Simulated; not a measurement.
# ZrOs (CsCl type): equation of state and elastic constants

The task here is to estimate one member of a computed series from the others.

Method: DFT PBEsol, scalar-relativistic, plane waves, PAW.

2 further runs of the same task are left out: 2 that didn't finish.

## Starting point

Symmetry: Pm-3m, No. 221, cubic system. The conventional cell has a = 3.246 Å, b = 3.246 Å, c = 3.246 Å, α = 90.00°, β = 90.00°, γ = 90.00°. Zr (site symmetry m-3m) has 8 Os at 2.81 Å as nearest neighbours. Os (site symmetry m-3m) has 8 Zr at 2.81 Å as nearest neighbours.

Coordinates:

```cif
data_structure
_symmetry_space_group_name_H-M 'Pm-3m'
_symmetry_Int_Tables_number 221
_cell_length_a 3.2461
_cell_length_b 3.2461
_cell_length_c 3.2461
_cell_angle_alpha 90.000
_cell_angle_beta 90.000
_cell_angle_gamma 90.000
_cell_volume 34.21
loop_
_atom_site_label
_atom_site_type_symbol
_atom_site_symmetry_multiplicity
_atom_site_Wyckoff_symbol
_atom_site_fract_x
_atom_site_fract_y
_atom_site_fract_z
_atom_site_occupancy
Zr1 Zr 1 a 0.00000 0.00000 0.00000 1
Os1 Os 1 b 0.50000 0.50000 0.50000 1
```

An earlier run at PBEsol left this cell at 17.103 Å³/atom and -0.01 GPa (10×10×10 mesh).

Volume factors to run: 0.980, 1.020, 0.960, 1.040.

Set-up of the first run:

Contents of input.yaml:

```yaml
crystal:
  lattice:
    - [3.2243411747, 0.0, 0.0]
    - [0.0, 3.2243411747, 0.0]
    - [0.0, 0.0, 3.2243411747]
  atoms:
    - { symbol: Zr, position: [0.0, 0.0, 0.0] }
    - { symbol: Os, position: [0.5, 0.5, 0.5] }
basis:
  ecutwfc: 420
  ecutrho_ratio: 4
kpoints:
  mp_grid: { grid: [10, 10, 10] }
hamiltonian:
  xc: pbesol
scf:
  occupations: { method: gaussian, width: 0.05 }
output:
  forces: true
  stress: true
  eigenvalues: true
```

Run with:

```sh
dft run input.yaml --threads 4 --pin off --max-ram 4096MiB --backend cpu --events-out ev --progress --plain --runs-dir out
```

Among the steps run: Volume × 0.980; Scaling the volume by 1.020; Scaling the volume by 0.960; At 1.040 of the relaxed volume.

One of the session's tables, all rows but one given; the rest of the session is left out.

It belongs to the step «The fit». 

```
volume (Å³/atom)  energy (meV/atom)  pressure (GPa)
          16.419              21.03           10.14
          16.761                  ?               ?
          17.103               0.00           -0.01
          17.445               4.73           -4.33
          17.787              18.17           -8.21
```

Q: Estimate the row for volume (Å³/atom) = 16.761 from the others.

Worked estimate for «energy (meV/atom)». A straight line through the neighbours (16.419, 21.03) and (17.103, 0.00) gives 21.03 + (0.00 − 21.03) × (16.761 − 16.419) / (17.103 − 16.419) = 10.52; a parabola fitted to 3 rows on both sides gives 5.43.

As computed: energy (meV/atom): 5.05; pressure (GPa): 4.83. In «energy (meV/atom)» the line misses by +5.47 and the parabola by +0.38.

Wall-clock times with 2 atoms in the input, where recorded: PBEsol single point (5 runs), 1.2 to 4.2 s each; PBEsol elastic-constant run, 11 s. They ran on 4 threads of Arm Neoverse N1. Each time covers all that its run computed. The hosts were shared with other jobs. The program was a development build.
